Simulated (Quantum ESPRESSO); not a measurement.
# CuO (P-6m2) in Quantum ESPRESSO: settings compared, part 2 of 3

Quantum ESPRESSO 7.5. Earlier steps stand in the parts before.

## (3) Projected density of states, LDA+U

pw.in

```
&CONTROL
  calculation = 'scf'
  prefix = 'pwscf'
  outdir = './tmp'
  pseudo_dir = './pseudo'
  tprnfor = .true.
  tstress = .true.
  disk_io = 'low'
/
&SYSTEM
  ibrav = 0
  nat = 2
  ntyp = 2
  ecutwfc = 55
  ecutrho = 440
  nbnd = 18
  input_dft = 'pz'
  occupations = 'smearing'
  smearing = 'fd'
  degauss = 0.00367493
/
&ELECTRONS
  conv_thr = 4d-10
  electron_maxstep = 120
  mixing_beta = 0.3
/
ATOMIC_SPECIES
Cu    63.5460 Cu.paw.z_11.ld1.psl.v1.0.0-low.upf
O     15.9990 O.pbe-n-kjpaw_psl.0.1.UPF
CELL_PARAMETERS bohr
   5.3598776583    0.0000000000    0.0000000000
  -2.6799388197    4.6417902158    0.0000000000
   0.0000000000    0.0000000000    5.2309750363
ATOMIC_POSITIONS bohr
Cu     0.0000000000    0.0000000000    0.0000000000
O      2.6799388323    1.5472634053    2.6154875181
K_POINTS automatic
11 11 10 0 0 0
HUBBARD {ortho-atomic}
U Cu-3d 1.0
```

nscf.in

```
&CONTROL
  calculation = 'nscf'
  prefix = 'pwscf'
  outdir = './tmp'
  pseudo_dir = './pseudo'
  disk_io = 'low'
/
&SYSTEM
  ibrav = 0
  nat = 2
  ntyp = 2
  ecutwfc = 55
  ecutrho = 440
  nbnd = 18
  input_dft = 'pz'
  occupations = 'tetrahedra_opt'
/
&ELECTRONS
  conv_thr = 1d-08
  electron_maxstep = 120
  mixing_beta = 0.3
/
ATOMIC_SPECIES
Cu    63.5460 Cu.paw.z_11.ld1.psl.v1.0.0-low.upf
O     15.9990 O.pbe-n-kjpaw_psl.0.1.UPF
CELL_PARAMETERS bohr
   5.3598776583    0.0000000000    0.0000000000
  -2.6799388197    4.6417902158    0.0000000000
   0.0000000000    0.0000000000    5.2309750363
ATOMIC_POSITIONS bohr
Cu     0.0000000000    0.0000000000    0.0000000000
O      2.6799388323    1.5472634053    2.6154875181
K_POINTS automatic
17 17 15 0 0 0
HUBBARD {ortho-atomic}
U Cu-3d 1.0
```

projwfc.in

```
&PROJWFC
  prefix = 'pwscf'
  outdir = './tmp'
  filpdos = 'p'
  Emin = -5
  Emax = 20
  DeltaE = 0.05
/
```

Potentials or basis: SSSP 1.3 efficiency PBE.

Run with:

```sh
$ OMP_NUM_THREADS=1 pw.x -in pw.in > pw.out
$ OMP_NUM_THREADS=1 pw.x -in nscf.in > nscf.out
$ OMP_NUM_THREADS=1 projwfc.x -in projwfc.in > projwfc.out
```

pw.out:

```text
This program is part of the open-source Quantum ESPRESSO suite
     for quantum simulation of materials; please cite
         "P. Giannozzi et al., J. Phys.:Condens. Matter 21 395502 (2009);
         "P. Giannozzi et al., J. Phys.:Condens. Matter 29 465901 (2017);
         "P. Giannozzi et al., J. Chem. Phys. 152 154105 (2020);
     in publications or presentations arising from this work. More details at

     file Cu.paw.z_11.ld1.psl.v1.0.0-low.upf: wavefunction(s)  4S 3D renormalized
     file O.pbe-n-kjpaw_psl.0.1.UPF: wavefunction(s)  2P renormalized

     IMPORTANT: XC functional enforced from input :
     Exchange-correlation= PZ
                           (   1   1   0   0   0   0   0)
     Any further DFT definition will be discarded
     Please, verify this is what you really want

     Message from routine setup:
     using ibrav=0 with symmetry is DISCOURAGED, use correct ibrav instead

     G-vector sticks info
     --------------------
     sticks:   dense  smooth     PW     G-vecs:    dense   smooth      PW
     Sum         859     433    139                20213     7165    1279

     Using Slab Decomposition

     bravais-lattice index     =            0
     lattice parameter (alat)  =       5.3599  a.u.
     unit-cell volume          =     130.1437 (a.u.)^3
     number of atoms/cell      =            2
     number of atomic types    =            2
     number of electrons       =        17.00
     number of Kohn-Sham states=           18
     kinetic-energy cutoff     =      55.0000  Ry
     charge density cutoff     =     440.0000  Ry
     scf convergence threshold =      4.0E-10
     mixing beta               =       0.3000
     number of iterations used =            8  plain     mixing
     Exchange-correlation= PZ
[... 286 lines left out ...]
     Davidson diagonalization with overlap
     ethr =  4.86E-11,  avg # of iterations =  1.0

     End of self-consistent calculation

     =================== HUBBARD OCCUPATIONS ===================
     ------------------------ ATOM    1 ------------------------
     Tr[ns(  1)] =   9.44465
     eigenvalues:
       0.886  0.886  0.980  0.980  0.991
     eigenvectors (columns):
       0.000 -0.000 -0.000 -0.000  1.000
      -0.132  0.991 -0.000  0.000  0.000
       0.991  0.132  0.000 -0.000 -0.000
      -0.000  0.000  0.791 -0.612  0.000
      -0.000  0.000  0.612  0.791  0.000
     occupation matrix ns (before diag.):
       0.991  0.000 -0.000  0.000  0.000
       0.000  0.886  0.000 -0.000 -0.000
      -0.000  0.000  0.886  0.000  0.000
       0.000 -0.000  0.000  0.980 -0.000
[... 576 lines left out ...]
    -7.4308   3.7216   3.8048   5.3760   7.2058   7.8543   7.8831   8.8965
    10.0417  15.5007  17.3113  22.0366  24.3033  24.7543  34.8572  38.8611
    42.5555  43.4650

     the Fermi energy is     9.5264 ev

!    total energy              =    -248.62168011 Ry
     total all-electron energy =     -3454.348339 Ry
     estimated scf accuracy    <          1.3E-11 Ry
     smearing contrib. (-TS)   =      -0.00167109 Ry
     internal energy E=F+TS    =    -248.62000901 Ry

     The total energy is F=E-TS. E is the sum of the following terms:
     one-electron contribution =     -33.95522448 Ry
     hartree contribution      =      37.64510232 Ry
     xc contribution           =     -51.15938928 Ry
     ewald contribution        =    -107.07307456 Ry
     Hubbard energy            =       0.01841836 Ry
     one-center paw contrib.   =     -94.09584138 Ry

     convergence has been achieved in  11 iterations

     Forces acting on atoms (cartesian axes, Ry/au):

     atom    1 type  1   force =     0.00000000    0.00000000    0.00000000
     atom    2 type  2   force =     0.00000000    0.00000000    0.00000000

     Total force =     0.000000     Total SCF correction =     0.000000

     Computing stress (Cartesian axis) and pressure

          total   stress  (Ry/bohr**3)                   (kbar)     P=     -157.78
  -0.00077482   0.00000000   0.00000000         -113.98        0.00        0.00
   0.00000000  -0.00077482   0.00000000            0.00     -113.98        0.00
   0.00000000   0.00000000  -0.00166808            0.00        0.00     -245.38

=------------------------------------------------------------------------------=
   JOB DONE.
=------------------------------------------------------------------------------=
```

nscf.out:

```text
This program is part of the open-source Quantum ESPRESSO suite
     for quantum simulation of materials; please cite
         "P. Giannozzi et al., J. Phys.:Condens. Matter 21 395502 (2009);
         "P. Giannozzi et al., J. Phys.:Condens. Matter 29 465901 (2017);
         "P. Giannozzi et al., J. Chem. Phys. 152 154105 (2020);
     in publications or presentations arising from this work. More details at

[... 134 lines left out ...]

     Number of k-points >= 100: set verbosity='high' to print the bands.

     the Fermi energy is     9.5212 ev
     (compare with:     9.5264 eV, computed in scf)

=------------------------------------------------------------------------------=
   JOB DONE.
=------------------------------------------------------------------------------=
```

Wall time 62 s (1 thread of Intel Xeon Platinum 8259CL at 2.50GHz (Skylake/Cascade Lake), shared host); peak memory 0.14 GiB.

Results:

| Item | Value |
| --- | --- |
| Free energy | -3382.6703 eV |
| Pressure | -15.8 GPa |
| Band gap on the k mesh | none (metal or under the smearing width) |
| Loewdin charges | Cu +0.40; O -0.38 e |

States per cell in windows of 1 eV (zero at the Fermi level; states under -8 eV left out):
| from (eV) | total | Cu#1 d wfc3 | O#2 p wfc2 | Cu#1 p wfc2 | Cu#1 s wfc1 | O#2 s wfc1 |
| --- | --- | --- | --- | --- | --- | --- |
| -8.0 | 0.07 | 0.01 | 0.04 | 0.00 | 0.02 | 0.00 |
| -7.0 | 0.90 | 0.15 | 0.55 | 0.07 | 0.11 | 0.01 |
| -6.0 | 1.47 | 0.36 | 0.90 | 0.11 | 0.07 | 0.02 |
| -5.0 | 1.92 | 0.72 | 1.06 | 0.10 | 0.02 | 0.01 |
| -4.0 | 1.67 | 0.88 | 0.75 | 0.04 | 0.00 | 0.00 |
| -3.0 | 2.67 | 2.49 | 0.12 | 0.05 | 0.01 | 0.00 |
| -2.0 | 4.28 | 3.73 | 0.40 | 0.05 | 0.03 | 0.07 |
| -1.0 | 2.12 | 1.19 | 0.85 | 0.04 | 0.02 | 0.02 |
| 0.0 | 0.90 | 0.43 | 0.46 | 0.01 | 0.00 | 0.00 |
| 1.0 | 0.01 | 0.00 | 0.00 | 0.00 | 0.00 | 0.00 |
| 2.0 | 0.05 | 0.00 | 0.01 | 0.01 | 0.01 | 0.01 |
| 3.0 | 0.10 | 0.00 | 0.03 | 0.03 | 0.02 | 0.03 |
| 4.0 | 0.18 | 0.00 | 0.05 | 0.05 | 0.03 | 0.04 |
| 5.0 | 0.56 | 0.02 | 0.10 | 0.19 | 0.18 | 0.05 |
| 6.0 | 0.89 | 0.02 | 0.18 | 0.33 | 0.29 | 0.05 |
| 7.0 | 0.19 | 0.00 | 0.03 | 0.10 | 0.04 | 0.01 |

Eigenvalues of the final occupation matrices:
```tsv
site	spin	trace	eigenvalues
Cu 1 3d	each	4.72	0.89 0.89 0.98 0.98 0.99
```

Caveat: the potentials were made for another functional, which shifts forces and pressure; an odd number of electrons without spin polarisation forces a metal; a magnetic or distorted state may lie lower; the run has no spin polarisation; U without spin polarisation on a metal has little footing.

## (4) Projected density of states, LDA+U

pw.in, as its differences from that of step 3:

```diff
@@ -39,2 +39,2 @@
 HUBBARD {ortho-atomic}
-U Cu-3d 1.0
+U Cu-3d 2.0
```

pp_density.in

```
&INPUTPP
  prefix = 'pwscf'
  outdir = './tmp'
  filplot = 'density.dat'
  plot_num = 0
/
&PLOT
  nfile = 1
  filepp(1) = 'density.dat'
  iflag = 3
  output_format = 6
  fileout = 'density.cube'
/
```

pp_potential.in

```
&INPUTPP
  prefix = 'pwscf'
  outdir = './tmp'
  filplot = 'potential.dat'
  plot_num = 11
/
&PLOT
  nfile = 1
  filepp(1) = 'potential.dat'
  iflag = 3
  output_format = 6
  fileout = 'potential.cube'
/
```

nscf.in, as its differences from that of step 3:

```diff
@@ -35,2 +35,2 @@
 HUBBARD {ortho-atomic}
-U Cu-3d 1.0
+U Cu-3d 2.0
```

projwfc.in

```
&PROJWFC
  prefix = 'pwscf'
  outdir = './tmp'
  filpdos = 'p'
  Emin = -6
  Emax = 19
  DeltaE = 0.05
/
```

Run with:

```sh
$ OMP_NUM_THREADS=1 pw.x -in pw.in > pw.out
$ OMP_NUM_THREADS=1 pp.x -in pp_density.in > pp_density.out
$ OMP_NUM_THREADS=1 pp.x -in pp_potential.in > pp_potential.out
$ OMP_NUM_THREADS=1 pw.x -in nscf.in > nscf.out
$ OMP_NUM_THREADS=1 projwfc.x -in projwfc.in > projwfc.out
```

Run time: 65 s. Hardware: 1 thread of Intel Xeon Platinum 8259CL at 2.50GHz (Skylake/Cascade Lake), shared host; peak memory 0.14 GiB.

The run converged. Its results:

```yaml
Free_energy: -3382.4249 eV
Pressure: -15.0 GPa
Band_gap_on_the_k_mesh: none (metal or under the smearing width)
Loewdin_charges: Cu +0.39; O -0.37 e
```

Stress tensor (GPa, compression positive):
```
-10.59   0.00   0.00
  0.00 -10.59   0.00
  0.00   0.00 -23.73
```

Levels at points of the mesh, in eV from the Fermi level:
| k point | band 6 | band 7 | band 8 | band 9 | band 10 | band 11 | band 12 | band 13 |
| --- | --- | --- | --- | --- | --- | --- | --- | --- |
| (0.00, 0.00, 0.00) | -1.95 | -1.95 | -0.15 | -0.15 | 1.33 | 15.36 | 16.75 | 16.75 |
| (0.00, 0.00, -0.50) | -2.60 | -1.81 | -0.13 | -0.13 | 7.29 | 7.80 | 21.05 | 21.05 |

States per cell in windows of 1 eV (zero at the Fermi level; states under -8 eV left out):
```csv
from (eV),total,Cu#1 d wfc3,O#2 p wfc2,Cu#1 p wfc2,Cu#1 s wfc1,O#2 s wfc1
-8.0,0.05,0.01,0.03,0.00,0.01,0.00
-7.0,0.73,0.13,0.44,0.06,0.09,0.01
-6.0,1.55,0.41,0.92,0.11,0.08,0.02
-5.0,1.89,0.73,1.02,0.10,0.03,0.01
-4.0,1.89,1.08,0.75,0.04,0.01,0.00
-3.0,3.01,2.79,0.14,0.05,0.02,0.00
-2.0,3.95,3.35,0.44,0.05,0.04,0.07
-1.0,2.04,1.09,0.86,0.04,0.02,0.02
0.0,1.11,0.51,0.58,0.01,0.00,0.00
1.0,0.01,0.00,0.00,0.00,0.00,0.00
2.0,0.04,0.00,0.01,0.01,0.01,0.01
3.0,0.09,0.00,0.02,0.02,0.02,0.02
4.0,0.16,0.00,0.05,0.05,0.03,0.04
5.0,0.42,0.01,0.09,0.14,0.12,0.05
6.0,0.98,0.03,0.19,0.35,0.33,0.05
7.0,0.25,0.01,0.04,0.13,0.05,0.01
```

Eigenvalues of the final occupation matrices:
```csv
site,spin,trace,eigenvalues
Cu 1 3d,each,4.73,0.89 0.89 0.98 0.98 0.99
```

Caveat: the potentials were made for another functional, which shifts forces and pressure; an odd number of electrons without spin polarisation forces a metal; a magnetic or distorted state may lie lower; the run has no spin polarisation; U without spin polarisation on a metal has little footing.

(Continued in part 3 of 3.)
